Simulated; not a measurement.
Input

```yaml
crystal:
  lattice:
    - [0.0, 3.690446181, 3.690446181]
    - [3.690446181, 0.0, 3.690446181]
    - [3.690446181, 3.690446181, 0.0]
  atoms:
    - { symbol: Bi, position: [0.125, 0.125, 0.125] }
    - { symbol: Bi, position: [0.875, 0.875, 0.875] }
hamiltonian:
  xc: rpbe
  pseudopotentials:
    kind: paw
    paw:
      Bi: "pseudopotentials/Bi.paw"
basis:
  ecutwfc: 420
  fft_grid_basis: typed
kpoints:
  mp_grid: { grid: [8, 8, 8], shift: [0, 0, 0] }
magnetization:
  spin_polarized: false
scf:
  occupations: { method: fermi_dirac, width: 0.1 }
  lower_state_search: "off"
output:
  stress: true
```

Terminal output

```
Engine: dft, x86_64-unknown-linux-gnu
Pseudopotentials: kind: paw
Pseudopotential: Bi, paw, valence charge 15, recommended cutoff 420 eV (normal) 
Functional definition: RPBE
  parameter kappa = 0.804
  parameter beta = 0.06672455060314922
  exchange = rpbe_x(kappa = kappa, mu = beta*pi^2/3)
  correlation = pbe_c(beta = beta)
Crystal: 2 atoms, lattice volume = 100.523 Å³
Basis set: ecut = 420 eV, 1989 PW (Γ)
Bands: 19, of which v1, the nominal top of the filled ones, is band 15 counted from 1 (14 counted from 0)
Symmetry: 48 space group operations
Space group: Fd-3m (ITA 227), of the structure as read, at distance tolerance 4.6e-5 Å
k-points: 29 of 512
Non-local potential: Bi, projectors of the file, l = 0: 2, l = 1: 2, l = 2: 2, l = 3: 2
PAW form: soft (Blöchl's): semilocal exchange-correlation on the pseudo side does not see the compensation charge
PAW frozen core: Bi, regenerated for the run's functional, and the local potential with it (the file was generated under x = pbe(κ = 0.804, μ = 0.2195149727645171), c = pbe(β = 0.06672455060314922))
PAW one-centre angular grid: Bi, 590 points (default); XC on 64 Gauss nodes
Initial density: superposition of atomic densities (neutral atoms: chi_scale 0, normalization atom), corrected by the library's trained network
Initial wavefunctions: pseudopotential atomic-orbital guess
Functional: x = rpbe, c = pbe(β = 0.06672455060314922)
SCF iter   1: F=—  HF=-24823.984688 eV  |F-HF|=—  |Δ(HF+E_count)|=         —  Δρ=2.04e-3  dr2=8.01e-3  ethr=1.77e-3  ⟨swp⟩=6.2  Hψ=2916  notcnv=0
SCF iter   2: F=—  HF=-24823.984042 eV  |F-HF|=—  |Δ(HF+E_count)|=   6.46e-4  Δρ=1.18e-3  dr2=3.96e-3  ethr=2.67e-5  ⟨swp⟩=2.0  Hψ=1033  notcnv=0
SCF iter   3: F=—  HF=-24823.984445 eV  |F-HF|=—  |Δ(HF+E_count)|=   4.03e-4  Δρ=4.20e-4  dr2=3.10e-4  ethr=1.32e-5  ⟨swp⟩=2.0  Hψ=700  notcnv=0
SCF iter   4: F=—  HF=-24823.984551 eV  |F-HF|=—  |Δ(HF+E_count)|=   1.07e-4  Δρ=6.92e-5  dr2=6.35e-6  ethr=1.03e-6  ⟨swp⟩=2.0  Hψ=986  notcnv=0
SCF iter   5: F=—  HF=-24823.984593 eV  |F-HF|=—  |Δ(HF+E_count)|=   4.19e-5  Δρ=1.68e-5  dr2=2.47e-7  ethr=2.12e-8  ⟨swp⟩=3.1  Hψ=1016  notcnv=0
SCF iter   6: F=-24823.984594 eV  HF=-24823.984594 eV  |F-HF|=1.36e-8  |Δ(HF+E_count)|=   8.73e-7  Δρ=1.17e-6  dr2=1.11e-9  ethr=3.33e-10  ⟨swp⟩=5.7  Hψ=2160  notcnv=0
SCF 1 converged in 6 iterations: F = -24823.984594 eV  dr2 = 1.11e-9
SCF converged after 6 iterations
Free energy (F): -24823.984594 eV
Harris-Foulkes:  -24823.984594 eV  (|F-HF|=1.36e-8)
Internal energy: -24823.948244 eV  (E = F + TS)
E sigma→0 (E₀):  -24823.966419 eV
Entropy (-TS):   -0.036350 eV (-18.175 meV/atom)
Fermi energy:    5.743611 eV
--- Per-component energies (eV) ---
  E_band       = -335.036718
  E_kinetic    = 602.647562
  E_local      = -3844.275406  (includes V_loc(G=0)·N_el)
  E_nonlocal   = 1118.146303
  E_hartree    = 1322.682006
  E_xc         = -301.596165
  E_vxc        = -286.012561  (∫ρ·V_xc dr)
  E_paw        = -21357.075916  (= ΣΔE_a)
  E_vpaw       = -570.904836  (= ΣTr[D̂ρ^β])
  E_aug_tail   = -0.000825  (compensation charges beyond the density's cutoff)
  E_ewald      = -2364.591585
  E_core_change = 0.115784  (= ΣΔE_core)
  E_smearing   = -0.036350  (= −TS)
  E_closure    = -0.000000  (closes the sum)
  Σ components = -24823.984594   (vs F -24823.984594, Δ=0.00e0)
--- Stress (GPa, compression-positive) ---
        0.001531      -0.000000       0.000000
        0.000000       0.001531      -0.000000
        0.000000       0.000000       0.001531
  P = ⅓ Tr σ = 0.0015 GPa (0.015 kbar)
```

Cost: the RPBE equation of state behind this (2 atoms in its input) took 1.5 s of wall time on 2 threads (processor not recorded). The program was a development build.
